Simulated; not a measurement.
A run on an ordered 8-atom cell of ScB3N4 on the wurtzite lattice (Pm) (no longer in that coordination) left the output below. It starts from the PBE minimum.

The cell given to it:
```
CELL_PARAMETERS angstrom
4.47265 0.00000 -0.03549
0.00000 2.65656 0.00000
-0.03765 0.00000 5.57607
ATOMIC_POSITIONS crystal
B 0.04343 0.00000 0.74118
B 0.89852 0.50000 0.19558
B 0.55424 0.50000 0.83729
Sc 0.46809 0.00000 0.37596
N 0.71442 0.00000 0.74157
N 0.58030 0.50000 0.11766
N 0.21529 0.50000 0.73677
N 0.02570 0.00000 0.25399
```

What the program printed (shortened):
```
Functional definition: r2SCAN
Crystal: 8 atoms, lattice volume = 66.250 Å³
Basis set: ecut = 500 eV, 1657 PW (Γ)
Bands: 28, of which v1, the nominal top of the filled ones, is band 20 counted from 1 (19 counted from 0)
Symmetry: 2 space group operations
Space group: Pm (ITA 6)
k-points: 70 of 192 (time reversal used)
preconditioner: auto → none  [insulator: Δε(μ)=1.340 eV  σ=0.020 eV  ℏωp=25.8 eV]
relax step 1: F+E_penalty+E_count = -4158.11990434 eV  max|allowed force component| = 1.499e-1 eV/Å  Δτ_max = 0.0000 Å  P = -3.677 GPa  Ω = 66.250 Å³
relax step 2: F+E_penalty+E_count = -4158.13092098 eV  max|allowed force component| = 1.170e-1 eV/Å  Δτ_max = 0.0133 Å  P = -0.833 GPa  Ω = 65.421 Å³
relax step 3: F+E_penalty+E_count = -4158.13236530 eV  max|allowed force component| = 7.591e-2 eV/Å  Δτ_max = 0.0118 Å  P = +0.216 GPa  Ω = 65.196 Å³
relax step 4: F+E_penalty+E_count = -4158.13274881 eV  max|allowed force component| = 3.013e-2 eV/Å  Δτ_max = 0.0050 Å  P = +0.087 GPa  Ω = 65.230 Å³
relax step 5: F+E_penalty+E_count = -4158.13278818 eV  max|allowed force component| = 1.906e-2 eV/Å  Δτ_max = 0.0009 Å  P = +0.040 GPa  Ω = 65.238 Å³
relax step 6: F+E_penalty+E_count = -4158.13280358 eV  max|allowed force component| = 2.447e-2 eV/Å  Δτ_max = 0.0028 Å  P = -0.024 GPa  Ω = 65.230 Å³
relax step 7: F+E_penalty+E_count = -4158.13282572 eV  max|allowed force component| = 3.249e-3 eV/Å  Δτ_max = 0.0013 Å  P = -0.003 GPa  Ω = 65.235 Å³
relax step 8: F+E_penalty+E_count = -4158.13239541 eV  max|allowed force component| = 3.051e-3 eV/Å  Δτ_max = 0.0000 Å  P = -0.003 GPa  Ω = 65.235 Å³  (SCF on a basis re-selected at this cell)
Free energy (F): -4158.132395 eV
Fermi energy:    10.744213 eV
--- Per-component energies (eV) ---
  E_band       = -110.253925
  E_kinetic    = 947.031775
  E_local      = -1640.110336
  E_nonlocal   = 294.782175
  E_hartree    = 536.258454
  E_xc         = -436.663116
  E_vxc        = -609.835861
  E_paw        = -1721.130731
  E_vpaw       = -210.276187
  E_vtau       = 35.637456
  E_ewald      = -2137.888617
  E_core_change = -0.412076
--- Forces (eV/Å), atoms counted from 1 ---
  atom   1  B       0.00083      0.00000      0.00132
  atom   2  B     -0.00041      0.00000    -0.00237
  atom   3  B     -0.00081      0.00000    -0.00207
  atom   4  Sc    -0.00111      0.00000      0.00305
  atom   5  N       0.00068      0.00000    -0.00112
  atom   6  N     -0.00043      0.00000      0.00085
  atom   7  N       0.00083      0.00000      0.00101
  atom   8  N       0.00044      0.00000    -0.00069
--- Stress (GPa, compression-positive) ---
       -0.022324       0.000000      -0.002388
        0.000000      -0.009526       0.000000
       -0.002393       0.000000       0.024085
  P = ⅓ Tr σ = -0.0026 GPa (-0.026 kbar)
--- Relaxed structure (7 steps of the walk, 7 accepted, 1 SCFs on fresh bases) ---
  F+E_penalty+E_count = -4158.13239541 eV   max|allowed force component| = 3.051e-3 eV/Å
  cell:  # Å, volume = 65.2353 Å³
    - [4.456045, 0.000000, -0.034775]
    - [0.000000, 2.645279, 0.000000]
    - [-0.036941, 0.000000, 5.534576]
  atoms:
    - { symbol: B, position: [0.043752, 0.000000, 0.740569] }
    - { symbol: B, position: [-0.102088, 0.500000, 0.195521] }
    - { symbol: B, position: [0.555188, 0.500000, 0.838495] }
    - { symbol: Sc, position: [0.466438, 0.000000, 0.377634] }
    - { symbol: N, position: [0.715488, 0.000000, 0.741535] }
    - { symbol: N, position: [0.579628, 0.500000, 0.118755] }
    - { symbol: N, position: [0.216398, 0.500000, 0.734330] }
    - { symbol: N, position: [0.025196, 0.000000, 0.253160] }
```

Problem. Write the input file that gave this output.

Solution.
```yaml
crystal:
  # lattice and atoms as above
kpoints:
  mp_grid: { grid: [6, 8, 4] }
hamiltonian:
  xc: r2scan
scf:
  occupations: { method: fermi_dirac, width: 0.02 }
relax:
  f_tol: 0.005
  cell: {}
```
The relax steps with a changing cell volume need the relax block with cell. The term E_vtau belongs to a meta-GGA, which reads the kinetic-energy density. Not every key shows in the log; this is the file that was used, less any keys that only write grids.

Command: `dft run input.yaml --threads 4 --pin off --max-ram 6451MiB --backend cpu --events-out ev --progress --plain --runs-dir out`.

Problem. It ran on 4 threads of Intel(R) Xeon(R) Platinum 8488C (Sapphire Rapids), on a shared host. About how long did it take, and how much host memory at the peak?

Solution. About 34 s, with a peak of 0.61 GiB.

(Calculated; spin-unpolarised; the phase may be known or hypothetical.)
